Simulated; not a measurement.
The cell below belongs to a search over invented structures; it isn't taken from experiment.

Input and command of a plane-wave DFT calculation:

```yaml
crystal:
  lattice:
    - [3.1942092, 1.84417754, 4.33065862]
    - [-3.1942092, 1.84417754, 4.33065862]
    - [0.0, -3.68835508, 4.33065862]
  atoms:
    - { symbol: Te, position: [0.63945847, 0.79596789, 0.23084351] }
    - { symbol: Te, position: [0.23084351, 0.63945847, 0.79596789] }
    - { symbol: Te, position: [0.79596789, 0.23084351, 0.63945847] }
    - { symbol: Pt, position: [0.71252233, 0.71252233, 0.71252233] }
    - { symbol: Pt, position: [0.1244337, 0.1244337, 0.1244337] }
basis:
  ecutwfc: 420
kpoints:
  mp_grid: { grid: [3, 3, 3] }
hamiltonian:
  xc: pbe
scf:
  occupations: { method: gaussian, width: 0.1 }
  lower_state_search: "off"
output:
  forces: true
  stress: true
  eigenvalues: true
relax:
  adjacent_minimum: "off"
  f_tol: 0.04
  max_steps: 70
  cell: { stress_tol: 0.4 }
```

```bash
dft run input.yaml --threads 1 --pin off --max-ram 2560MiB --backend cpu --events-out ev --progress --plain --runs-dir out
```

Processor: Intel(R) Xeon(R) Processor @ 2.50GHz (Skylake/Cascade Lake), 1 thread, on a host shared with other jobs.

Task: Estimate time, memory and problem size.

Result: About 2.3 min, peak memory 0.41 GiB. It solves 51 bands at 6 k points (after reduction by symmetry) with about 2543 plane waves (on the last cell), in 78 SCF iterations over 11 ionic steps.
